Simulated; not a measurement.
Two free-standing sheets computed with an electronic-structure code: CaI2 (2H monolayer, relaxed with r2SCAN, a = 4.360 Å); KH (honeycomb monolayer, relaxed with r2SCAN, a = 4.477 Å). Levels count from the vacuum; they are Kohn-Sham or hybrid levels of free sheets, without interface dipoles, strain from stacking or quasiparticle shifts. Computed values alone, no measurements; non-magnetic cells, some hypothetical.

```
 level  CaI2 valence top (eV)  CaI2 conduction bottom (eV)  KH valence top (eV)  KH conduction bottom (eV)
   PBE                  -6.71                        -3.41                -3.84                      -0.84
r2SCAN                  -7.05                        -3.35                -4.02                      -0.45
 HSE06                  -7.40                        -3.10                -4.49                      -0.70
  PBE0                  -7.77                        -2.76                -4.88                      -0.45
```

Work out the band offsets of the pair with HSE06.
Valence offset: -4.49 − (-7.40) = 2.91 eV, with KH on top. Conduction offset: |-3.10 − (-0.70)| = 2.40 eV, with CaI2 lower.

Which type of alignment is that, and where do carriers collect?
Type II: holes collect in KH and electrons in CaI2, across an interlayer gap of -3.10 − (-4.49) = 1.39 eV. All levels in the table give this type.

What is the lattice mismatch?
(4.477 − 4.360)/4.360 = +2.7 %, so a stack forms a moiré pattern or strains both layers.

Do the edges of KH straddle the water redox levels at pH 0, −4.44 and −5.67 eV?
The conduction bottom, -0.70 eV, lies 3.74 eV above H⁺/H₂, and the valence top, -4.49 eV, 1.18 eV above O₂/H₂O: no.

Spin-orbit coupling is left out, which matters wherever the heavy atoms make up the band edges.

The meshes of the hybrids are coarse, so their gaps aren't converged to the digits shown.

Time and hardware: 12 timed runs behind this (inputs of 2 to 3 atoms) needed 3 to 53 s of wall time each (median 18 s), on 2 threads of AMD EPYC 7R13 (Zen 3), plus one NVIDIA H100 GPU for 8 of the runs. Of these: r2SCAN relaxation (2 runs), 7 to 8.1 s each on one NVIDIA H100 GPU, with 2 threads; PBE0 single point (2 runs), 26 to 48 s each on one NVIDIA H100 GPU, with 2 threads. Each time covers all that its run computed. The hosts were shared with other jobs. The program was a development build.
